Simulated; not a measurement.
**CrF6: from a trial structure to a relaxed crystal**

Method: DFT PBE, scalar-relativistic, plane waves, PAW. Cutoff 420 eV, Γ-centred k mesh, Gaussian smearing, collinear spin, first started from parallel moments.

The start puts CrF6 on the sites of a reported CaB6 cell (Pm-3m, No. 221), with Cr in place of Ca, F in place of B, at a guessed volume.

```xyz
7
Lattice="4.4603 0.0000 0.0000 0.0000 4.4603 0.0000 0.0000 0.0000 4.4603" Properties=species:S:1:pos:R:3 pbc="T T T"
Cr    0.0000    0.0000    0.0000
F     2.2302    2.2302    0.8921
F     2.2302    2.2302    3.5682
F     0.8921    2.2302    2.2302
F     3.5682    2.2302    2.2302
F     2.2302    0.8921    2.2302
F     2.2302    3.5682    2.2302
```

Cell and atoms relax at zero pressure; the relaxation can't lower the symmetry of the start. After a coarse first stage the cell is made exact in the group found at 0.06 Å.

Formation energies are uncorrected and refer to the elements' standard structures at the same level (F₂ as a molecule).

(1) What does it relax into?

(2) What are its volume, energy, gap and moment?

Answers

(1) It keeps Pm-3m (No. 221). Conventional cell: a = 5.162 Å. Cr is coordinated by 24 F at 3.74 Å; around F lie 1 F at 1.62 Å.

```
Cr F
1.0
     5.16230    0.00000    0.00000
     0.00000    5.16230    0.00000
     0.00000    0.00000    5.16230
Cr F
1 6
Direct
  0.00000 0.00000 0.00000
  0.50000 0.50000 0.15675
  0.50000 0.50000 0.84325
  0.15675 0.50000 0.50000
  0.84325 0.50000 0.50000
  0.50000 0.15675 0.50000
  0.50000 0.84325 0.50000
```

(2) The volume per atom is 19.7 Å³. The density is 2.0 g/cm³, the energy over the elements is 0.27 eV/atom and the gap on the 8×8×8 mesh is 0 eV (a metal). The net moment per atom is 0.69 μB and the largest site moment is 4.64 μB.

The final run used a 8×8×8 mesh on its 7-atom cell and 0.10 eV smearing. For metals, differences of a few meV/atom aren't resolved. Weakly bound directions are ill-defined at this level, which has no dispersion term. A structure relaxed within its symmetry needn't be a true minimum.

Cost: 3 runs of about 5.8 core-minutes in all, on Intel Xeon Processor @ 2.50GHz (Skylake/Cascade Lake) (shared hosts).